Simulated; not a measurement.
**CsYCdSe3, a known structure type with other elements, at an estimated volume**

```
Y Cs Cd Se
1.0
     4.30804   -0.03899    0.04502
     2.22617   -8.01937    0.06137
    -0.11739    0.05475  -11.04913
Y Cs Cd Se
2 2 2 6
Direct
  0.01974 0.95379 0.01498
  0.98930 0.01713 0.47390
  0.76063 0.51554 0.71801
  0.29239 0.45620 0.25045
  0.45043 0.11782 0.72287
  0.56116 0.88977 0.27065
  0.47630 0.24487 0.94879
  0.61349 0.73464 0.45433
  0.60873 0.75954 0.05458
  0.42963 0.21757 0.54860
  0.11725 0.87573 0.72768
  0.86044 0.10681 0.23588
```

Level: r2SCAN, no spin polarisation; 500 eV; 4×3×2 (shifted by 0, 0.5, 0.5 steps) mesh; fermi-dirac occupations (width 0.0354 eV); the program, fixed geometry.

Task: Describe some of the short contacts.

Result: Cd–Se at 2.10 Å: least valence density 0.97 e/Å³ and ELF 0.43 there. Y–Se at 2.64 Å: least valence density 0.40 e/Å³ and ELF 0.28 there. Cs–Se at 3.25 Å: least valence density 0.14 e/Å³ and ELF 0.10 there, a closed-shell (ionic or weak) contact. Both are smooth PAW fields, read partly inside the augmentation spheres.

Task: Which atom feels the largest force, and which way?

Result: The largest is on Cd5: 9.44 eV/Å, components (-0.36, 3.85, -8.61). It makes 178° with the line to a nearest neighbour, Se10 at 2.10 Å, pointing away from it.

Task: What is the band gap?

Result: The gap on the k mesh is 1.70 eV; the mesh may miss the band edges, so the true gap of this level can be smaller.

Task: Is the cell too large or too small?

Result: The pressure is 4.0 GPa (compression positive), so with the atoms held at these fractions the cell would first expand; the forces are large, so a full relaxation may end otherwise. The principal stresses 0.7, 2.5, 8.7 GPa differ, so its shape would change too.

Origin: a known structure type with other elements, at an estimated volume, so it need not be a known compound. Caveats: an odd or shifted mesh can miss the band edges, so this level's true gap may be smaller; atoms or cell far from equilibrium.

Run time: the run behind this (12 atoms in its input) took 2.4 min on one thread (processor not recorded). The command was `dft run input.yaml --threads 1 --pin off --max-ram 2560MiB --backend cpu --events-out ev --progress --plain --runs-dir out`. The program was a development build.
